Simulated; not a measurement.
Input, command and steps of a relaxation.

```yaml
crystal:
  lattice:
    - [6.9872919229, 0.0, 0.0]
    - [0.0, 6.9872919229, 0.0]
    - [0.0, 0.0, 4.500521724]
  atoms:
    - { symbol: Si, position: [0.0, 0.0, 0.0] }
    - { symbol: Si, position: [0.5, 0.5, 0.5] }
    - { symbol: Te, position: [0.306, 0.306, 0.0] }
    - { symbol: Te, position: [0.194, 0.806, 0.5] }
    - { symbol: Te, position: [0.694, 0.694, 0.0] }
    - { symbol: Te, position: [0.806, 0.194, 0.5] }
basis:
  ecutwfc: 420
kpoints:
  mp_grid: { grid: [4, 4, 4] }
hamiltonian:
  xc: pbe
scf:
  occupations: { method: gaussian, width: 0.1 }
  lower_state_search: "off"
output:
  forces: true
  stress: true
  eigenvalues: true
relax:
  adjacent_minimum: "off"
  f_tol: 0.04
  max_steps: 70
  cell: { stress_tol: 0.4 }
```

```bash
dft run input.yaml --threads 1 --pin off --max-ram 2560MiB --backend cpu --events-out ev --progress --plain --runs-dir out
```

Computed with DFT PBE, scalar-relativistic, plane waves, PAW.

Of 5 frames 5 are shown, positions in Å and forces in eV/Å; the SCF threshold varies from step to step. Steps run on the plane waves of an earlier cell, with a Pulay correction in the pressure. The basis is chosen afresh for the last frame, the zero of the energies, and at times for earlier ones too; energy and pressure step there, also at an unchanged geometry.

```xyz
6
Lattice="6.9873 0.0000 0.0000 0.0000 6.9873 0.0000 0.0000 0.0000 4.5005" Properties=species:S:1:pos:R:3:forces:R:3 pbc="T T T" step=1 free_energy_over_end_meV_per_atom=211.34 pressure_GPa=-6.67
Si    0.0000    0.0000    0.0000    0.0000    0.0000    0.0000
Si    3.4936    3.4936    2.2503    0.0000    0.0000    0.0000
Te    2.1381    2.1381    0.0000    0.1287    0.1287    0.0000
Te    1.3555    5.6318    2.2503   -0.1287    0.1287    0.0000
Te    4.8492    4.8492    0.0000   -0.1287   -0.1287    0.0000
Te    5.6318    1.3555    2.2503    0.1287   -0.1287    0.0000
6
Lattice="6.6455 0.0000 0.0000 0.0000 6.6455 0.0000 0.0000 0.0000 4.2835" Properties=species:S:1:pos:R:3:forces:R:3 pbc="T T T" step=2 free_energy_over_end_meV_per_atom=37.44 pressure_GPa=-3.66
Si    0.0000    0.0000    0.0000    0.0000    0.0000    0.0000
Si    3.3227    3.3227    2.1417    0.0000    0.0000    0.0000
Te    2.0371    2.0371    0.0000   -0.0334   -0.0334    0.0000
Te    1.2856    5.3598    2.1417    0.0334   -0.0334    0.0000
Te    4.6084    4.6084    0.0000    0.0334    0.0334    0.0000
Te    5.3598    1.2856    2.1417   -0.0334    0.0334    0.0000
6
Lattice="6.3815 0.0000 0.0000 0.0000 6.3815 0.0000 0.0000 0.0000 4.0641" Properties=species:S:1:pos:R:3:forces:R:3 pbc="T T T" step=3 free_energy_over_end_meV_per_atom=4.76 pressure_GPa=1.82
Si    0.0000    0.0000    0.0000    0.0000    0.0000    0.0000
Si    3.1908    3.1908    2.0321    0.0000    0.0000    0.0000
Te    1.9150    1.9150    0.0000    0.0273    0.0273    0.0000
Te    1.2758    5.1057    2.0321   -0.0273    0.0273    0.0000
Te    4.4666    4.4666    0.0000   -0.0273   -0.0273    0.0000
Te    5.1057    1.2758    2.0321    0.0273   -0.0273    0.0000
6
Lattice="6.4773 0.0000 0.0000 0.0000 6.4773 0.0000 0.0000 0.0000 4.0992" Properties=species:S:1:pos:R:3:forces:R:3 pbc="T T T" step=4 free_energy_over_end_meV_per_atom=-0.63 pressure_GPa=-0.12
Si    0.0000    0.0000    0.0000    0.0000    0.0000    0.0000
Si    3.2387    3.2387    2.0496    0.0000    0.0000    0.0000
Te    1.9517    1.9517    0.0000   -0.0028   -0.0028    0.0000
Te    1.2869    5.1904    2.0496    0.0028   -0.0028    0.0000
Te    4.5256    4.5256    0.0000    0.0028    0.0028    0.0000
Te    5.1904    1.2869    2.0496   -0.0028    0.0028    0.0000
6
Lattice="6.4773 0.0000 0.0000 0.0000 6.4773 0.0000 0.0000 0.0000 4.0992" Properties=species:S:1:pos:R:3:forces:R:3 pbc="T T T" step=5 free_energy_over_end_meV_per_atom=0.00 pressure_GPa=-0.14
Si    0.0000    0.0000    0.0000    0.0000    0.0000    0.0000
Si    3.2387    3.2387    2.0496    0.0000    0.0000    0.0000
Te    1.9517    1.9517    0.0000   -0.0029   -0.0029    0.0000
Te    1.2869    5.1904    2.0496    0.0029   -0.0029    0.0000
Te    4.5256    4.5256    0.0000    0.0029    0.0029    0.0000
Te    5.1904    1.2869    2.0496   -0.0029    0.0029    0.0000
```

The start puts this composition into another compound's structure type, which needn't suit it. At the end the space group is P4_2/mnm (tolerance 0.05 Å).

It took 52 s on 1 thread of Arm Neoverse V1, with other jobs on the host, peak memory 0.48 GiB.

The k mesh is coarse.